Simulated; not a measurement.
All numbers below come from an electronic-structure code, DFT PBE, scalar-relativistic, plane waves, PAW. Cutoff 420 eV, Γ-centred 8×8×4 mesh (10-atom cell), Gaussian smearing of 0.02 eV, no spin polarisation.

Energies over the elements count from the elements' standard structures at the same level (O₂ as a molecule), with no fitted energy shifts.

**Question.** Find a candidate monoclinic semiconductor with formula AlGa3O6, with a gap near 2.5 eV, a formation energy near −2.09 eV/atom and a density near 5.16 g/cm³, in a cell of 10 atoms.

**Answer.** AlGa3O6, space group Cm (No. 8). Al is surrounded by 4 O at 1.79–1.83 Å; around Ga on its first site lie 4 O at 1.84–1.89 Å; Ga on its second site is surrounded by 6 O at 1.95–2.12 Å; O on its first site has 3 Ga at 1.84–1.95 Å; 6 more sites not described.

```cif
data_structure
_symmetry_space_group_name_H-M 'Cm'
_symmetry_Int_Tables_number 8
_cell_length_a 12.3678
_cell_length_b 3.0529
_cell_length_c 5.8217
_cell_angle_alpha 90.000
_cell_angle_beta 103.515
_cell_angle_gamma 90.000
_cell_volume 213.73
loop_
_atom_site_label
_atom_site_type_symbol
_atom_site_symmetry_multiplicity
_atom_site_Wyckoff_symbol
_atom_site_fract_x
_atom_site_fract_y
_atom_site_fract_z
_atom_site_occupancy
Al1 Al 2 a 0.08920 0.00000 0.79332 1
Ga1 Ga 2 a 0.41033 0.50000 0.20479 1
Ga2 Ga 2 a 0.15775 0.50000 0.31307 1
Ga3 Ga 2 a 0.34290 0.00000 0.68512 1
O1 O 2 a 0.33729 0.50000 0.89019 1
O2 O 2 a 0.15924 0.00000 0.09957 1
O3 O 2 a 0.01021 0.50000 0.74787 1
O4 O 2 a 0.49590 0.00000 0.25995 1
O5 O 2 a 0.17143 0.00000 0.57065 1
O6 O 2 a 0.32575 0.50000 0.43548 1
```

| Property | Result |
| --- | --- |
| Volume per atom | 10.69 Å³ |
| Density | 5.16 g/cm³ |
| Formation energy | −2.095 eV/atom |
| Gap on the 8×8×4 mesh of the 10-atom cell | 2.53 eV |

The cell was found from a structure generator's guess, not taken from experiment. Other answers may fit too; this one was computed.

Kohn–Sham gaps at this level usually fall short of measured ones. A later test with randomly moved atoms came back to the same energy, though modes that don't fit the test's cell weren't probed.

Wall times with 10 atoms in the input, where recorded: PBE single point, 4.3 s; PBE cell relaxation (2 runs), 15 to 39 s each. They ran on 4 threads of Intel Xeon 6975P-C (Granite Rapids). Launch command: `dft run input.yaml --threads 4 --pin off --max-ram 8192MiB --backend cpu --events-out ev --progress --plain --runs-dir out`. The times give a sense of scale, and aren't a controlled comparison. The hosts were shared, and the program was a development build.
